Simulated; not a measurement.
Input and output of a field-response calculation (clamped ions) on ZnO in the h-MgO-type structure (r2SCAN). Cell and atoms come from a relaxation with r2SCAN.

```yaml
crystal:
  lattice:
    - [3.4165335104, 0.0, 0.0]
    - [-1.7082667552, 2.9588048129, 0.0]
    - [0.0, 0.0, 4.4775675786]
  atoms:
    - { symbol: Zn, position: [0.3333333333, 0.6666666667, 0.25] }
    - { symbol: Zn, position: [0.6666666667, 0.3333333333, 0.75] }
    - { symbol: O, position: [0.6666666667, 0.3333333333, 0.25] }
    - { symbol: O, position: [0.3333333333, 0.6666666667, 0.75] }
kpoints:
  mp_grid: { grid: [9, 9, 6] }
hamiltonian:
  xc: r2scan
scf:
  occupations: { method: fixed }
dielectric: {}
```

Some lines of the output have been replaced by numbered gaps.
```
Pseudopotential: Zn, paw, valence charge 12, recommended cutoff 500 eV (meta_gga)
Pseudopotential: O, paw, valence charge 6, recommended cutoff 500 eV (meta_gga)
Functional definition: r2SCAN
Crystal: 4 atoms, lattice volume = 45.263 Å³
Basis set: ecut = 500 eV, 1181 PW (Γ)
[1]
Symmetry: 24 space group operations
[2]
SCF 1 converged in 10 iterations: F = -7789.616577 eV  dr2 = 2.51e-11
SCF 1 converged in 4 iterations: F = -7789.612352 eV  dr2 = 1.25e-8
Free energy (F): -7789.616577 eV
Fermi energy:    7.427346 eV
  ε∞ (high-frequency dielectric tensor):
[3]
  Born effective charges Z* (e; rows j = field, columns β = displacement):
    site 0:
[4]
    site 1:
[5]
    site 2:
[6]
    site 3:
[7]
  ε∞ is read to err by 1.5e-2, Z* by 1.7e-2 e
```

Question: What stood in the gaps? They hold ε∞ (with the ionic part, where printed), the Born charges, the count of irreducible k points, the band count.

Answer:
```
[1]
Bands: 22, of which v1, the nominal top of the filled ones, is band 18 counted from 1 (17 counted from 0)
[2]
k-points: 140 of 486 (irreducible under 2 space group operations, time reversal used)
[3]
        4.306211     0.000000     0.000000
        0.000000     4.306211     0.000000
        0.000000     0.000000     4.432640
[4]
         2.11513    0.00000    0.00000
         0.00000    2.11513    0.00000
         0.00000    0.00000    2.33390
[5]
         2.11513    0.00000    0.00000
         0.00000    2.11513    0.00000
         0.00000    0.00000    2.33390
[6]
        -2.11513    0.00000    0.00000
         0.00000   -2.11513    0.00000
         0.00000    0.00000   -2.33390
[7]
        -2.11513    0.00000    0.00000
         0.00000   -2.11513    0.00000
         0.00000    0.00000   -2.33390
```

Command: `dft run input.yaml --threads 2 --pin off --max-ram 2211MiB --backend cpu --events-out ev --progress --plain --runs-dir out`.

No spin polarisation. The prototype was imposed, so other structures may be more stable.

Time and hardware: 4 timed runs behind this (inputs of 4 atoms) took 10 s to 5.4 min of wall time each, on 2 threads (processor not recorded). Among them: r2SCAN relaxation, 87 s. The program was a development build.
